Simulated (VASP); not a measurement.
A run of VASP 6.6.1 is set up as follows.

Contents of INCAR:

```
PREC     = Accurate       # precision mode
ENCUT    = 520            # plane-wave cutoff, eV
EDIFF    = 1E-7           # SCF threshold, eV
ISMEAR   = 0              # smearing method
SIGMA    = 0.01           # smearing width, eV
LREAL    = False          # projectors in reciprocal space
LASPH    = True           # aspherical terms in the spheres
NELM     = 80             # most SCF steps
ALGO     = Normal         # electronic algorithm
ISIF     = 2              # what is computed and relaxed
LWAVE    = False          # write WAVECAR
LCHARG   = False          # write CHGCAR
METAGGA  = R2SCAN         # meta-GGA
LMIXTAU  = True         
NBANDS   = 16             # bands
```

File KPOINTS:

```
regular mesh
0
Gamma
  12 12 4
```

The input POSCAR:

```
AlAs
1.0
    3.8623280465      0.0000000000      0.0000000000
   -1.9311640233      3.3448742060      0.0000000000
    0.0000000000      0.0000000000      6.6986855444
Al As
2 2
Direct
    0.3333333333      0.6666666667      0.0044342020
    0.6666666667      0.3333333333      0.5044342020
    0.3333333333      0.6666666667      0.3705657980
    0.6666666667      0.3333333333      0.8705657980
```

Potentials or basis: VASP PAW PBE potentials, release 64 (Al, As).

Launch:

```sh
$ cat potpaw_PBE.64/Al/POTCAR potpaw_PBE.64/As/POTCAR > POTCAR
$ mpirun -np 1 vasp_std > vasp.out
```

Q: Estimate the band gap on the k mesh.

A: 2.02 eV, indirect (least direct gap 2.54 eV).

Q: What does it give for the pressure?

A: 4.7 GPa.

Stress tensor (GPa, compression positive):
```
 7.02  0.00  0.00
 0.00  7.02  0.00
 0.00  0.00 -0.06
```

Caveat: the PAW data sets were made with another functional, which shifts forces and pressure a little. A k mesh can miss the band edges.

The r2SCAN single point behind this (4 atoms in its input) took 4.8 min of wall time on one MPI rank of Intel Xeon Platinum 8488C (Sapphire Rapids). The host was shared with other jobs, which can slow a run.
